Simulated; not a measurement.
# Guessed and relaxed cells of Zn6O

This trial cell of Zn6O was written down by chemical analogy (P3m1, No. 156). Its size is a guess.

POSCAR.start

```
Zn O
1.0
     2.90000    0.00000    0.00000
    -1.45000    2.51147    0.00000
     0.00000    0.00000   12.70000
Zn O
6 1
Direct
  0.33333 0.66667 0.23200
  0.00000 0.00000 0.00000
  0.00000 0.00000 0.38600
  0.33333 0.66667 0.53900
  0.00000 0.00000 0.69300
  0.33333 0.66667 0.84600
  0.33333 0.66667 0.07900
```

All numbers below come from an electronic-structure code, DFT PBE, scalar-relativistic, plane waves, PAW. Cutoff 420 eV, Gaussian smearing, Γ-centred meshes. Cell and atoms relax first on a coarse mesh, the cell is then made exact in the group found at 0.06 to 0.08 Å, and last on a converged mesh; the steps can't lower the symmetry of their start. No spin polarisation.

POSCAR.end

```
Zn O
1.0
     2.99821    0.00000    0.00000
    -1.49911    2.59653    0.00000
     0.00000    0.00000   13.21989
Zn O
6 1
Direct
  0.33333 0.66667 0.23099
  0.00000 0.00000 0.01093
  0.00000 0.00000 0.37905
  0.33333 0.66667 0.53260
  0.00000 0.00000 0.68874
  0.33333 0.66667 0.84705
  0.33333 0.66667 0.08563
```

The symmetry stays P3m1 (No. 156). The volume per atom grows by 11.3 %, from 13.2 to 14.7 Å³. The shortest distance goes from 1.94 Å (Zn–O) to 1.92 Å (Zn–O).

For Zn6O, the volume per atom is 14.70 Å³. The density is 6.59 g/cm³ and the formation energy is −0.29 eV/atom. The gap on the 12×12×4 mesh of the 7-atom cell is 0 eV (a metal).

Formation energies are uncorrected and refer to the elements' standard structures at the same level (O₂ as a molecule). A negative formation energy is needed for stability but isn't enough: competing phases decide.

The last run used Gaussian smearing of 0.10 eV. Symmetry constrained the relaxation, so the result can be a saddle point.

Wall-clock times with 7 atoms in the input, where recorded: PBE single point (2 runs), 31 s each; PBE cell relaxation (2 runs), 59 s to 3.9 min each. They ran on one thread of Arm Neoverse V2. Launch command: `dft run input.yaml --threads 1 --pin off --max-ram 2560MiB --backend cpu --events-out ev --progress --plain --runs-dir out`. The times give a sense of scale, and aren't a controlled comparison. The hosts were shared with other jobs. The program was a development build.
